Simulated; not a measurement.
**Th: how much do the potentials matter?**

Th in the fcc lattice, in a typed cell, not relaxed.

```yaml
# lattice in Å, fractional positions
crystal:
  lattice:
    - [0.00000, 2.52500, 2.52500]
    - [2.52500, 0.00000, 2.52500]
    - [2.52500, 2.52500, 0.00000]
  atoms:
    - { symbol: Th, position: [0.00000, 0.00000, 0.00000] }
```

Settings of the calculation: PBE; k mesh 8×8×8; Fermi–Dirac smearing of 0.1 eV; no spin. Harmonic phonons by finite displacements in cells commensurate with each q, in cm⁻¹; i marks an unstable mode.

Caveats: coarse k mesh.

The reference is the run on all-electron PAW datasets (no frozen core) at 380 eV and 32.20 Å³ an atom: lowest mode at X = [0.5, 0, 0.5] (cm⁻¹) 71; top mode at X = [0.5, 0, 0.5] (cm⁻¹) 94.

Question: The same calculation was made on the program generated PAW, the program hand-made PAW, norm-conserving. How far do the results move?

Answer: 
| potentials | cutoff (eV) | lowest mode at X = [0.5, 0, 0.5] (cm⁻¹) | top mode at X = [0.5, 0, 0.5] (cm⁻¹) |
| --- | --- | --- | --- |
| unnamed code generated PAW | 420 | 71 | 94 |
| unnamed code hand-made PAW | 330 | 71 | 94 |
| norm-conserving | 950 | 71 | 93 |

The largest move among the frequencies in the table is 0.3 cm⁻¹, in the top mode at X = [0.5, 0, 0.5] on norm-conserving.
